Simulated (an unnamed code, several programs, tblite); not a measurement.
Energy against volume for an ordered 4-atom cell of LiTlSe2 on the zincblende lattice (R3m), at fixed shape and fractional coordinates, computed by several methods (PBE and r2SCAN, where shown, with plane waves in the unnamed code); the cell shown is that of r2SCAN. With free coordinates or axes held, a curve is too stiff, and on another method's shape its minimum isn't the method's own volume. The symmetry is R3m (No. 160, trigonal); conventional cell a = 4.262 Å, c = 20.838 Å, 27.31 Å³ an atom. Li is surrounded by 4 Se at 2.51–2.68 Å; Tl is surrounded by 4 Se at 2.54–2.76 Å; Se is surrounded by 3 Li at 2.51 Å and 1 Tl at 2.54 Å; Se is surrounded by 1 Li at 2.68 Å and 3 Tl at 2.76 Å. Simulation only: spin-unpolarised, and no claim that this is the phase found in nature. Energies count from each curve's lowest point; fits are third-order Birch-Murnaghan.

```
CELL_PARAMETERS angstrom
2.13089 1.23027 6.94607
-2.13089 1.23027 6.94607
0.00000 -2.46054 6.94607
ATOMIC_POSITIONS crystal
Li 0.01109 0.01109 0.01109
Tl 0.48926 0.48926 0.48926
Se 0.36714 0.36714 0.36714
Se 0.88251 0.88251 0.88251
```

r2SCAN, on the shape of its own relaxed cell:
```
V (Å³/atom)  E (meV/atom)
     25.676         13.80
     26.495          3.28
     27.314          0.00
     28.134          2.85
     28.953         10.86
```
V₀ = 27.32 Å³ an atom and B₀ = 40 GPa.

**Question.** GFN1-xTB (tblite), on the shape of the cell shown, as a cluster of 108 atoms at the zone centre, gives

| V (Å³/atom) | E (meV/atom) |
| --- | --- |
| 24.037 | 67.43 |
| 25.676 | 15.78 |
| 27.314 | 0.00 |
| 28.953 | 9.75 |
| 30.592 | 38.06 |

What equilibrium volume and bulk modulus follow?

**Answer.** V₀ = 27.42 Å³ an atom and B₀ = 41 GPa.

light PBE (260 eV and a coarse mesh), on the shape of the cell shown:
```tsv
V (Å³/atom)	E (meV/atom)
25.129	47.15
26.222	21.51
27.314	1.26
28.407	0.00
29.500	7.93
30.592	13.23
```
The points scatter about the fit by more than 0.3 meV an atom, since at so low a cutoff the number of plane waves jumps with the volume, so no fit is quoted.

PBE, on the shape of its own relaxed cell:
```tsv
V (Å³/atom)	E (meV/atom)
26.484	12.35
27.329	2.91
28.174	0.00
29.019	2.58
29.865	9.76
```
V₀ = 28.17 Å³ an atom and B₀ = 35 GPa.

**Question.** GFN2-xTB (tblite), on the shape of the cell shown, as a cluster of 108 atoms at the zone centre, gives
```tsv
V (Å³/atom)	E (meV/atom)
24.037	64.60
25.676	21.40
27.314	1.95
28.953	0.00
30.592	11.47
```
What equilibrium volume and bulk modulus follow?

**Answer.** V₀ = 28.32 Å³ an atom and B₀ = 25 GPa.

Wall time of the runs, where recorded: PBE single point in the unnamed code (11 runs, 4 atoms), 1.1 to 5.4 s each on 2 threads; r2SCAN single point in the unnamed code (5 runs, 4 atoms), 12 to 15 s each on 2 threads. They ran on Arm Neoverse V1. Each time covers all that its run computed. The hosts were shared with other jobs. The unnamed code was a development build.
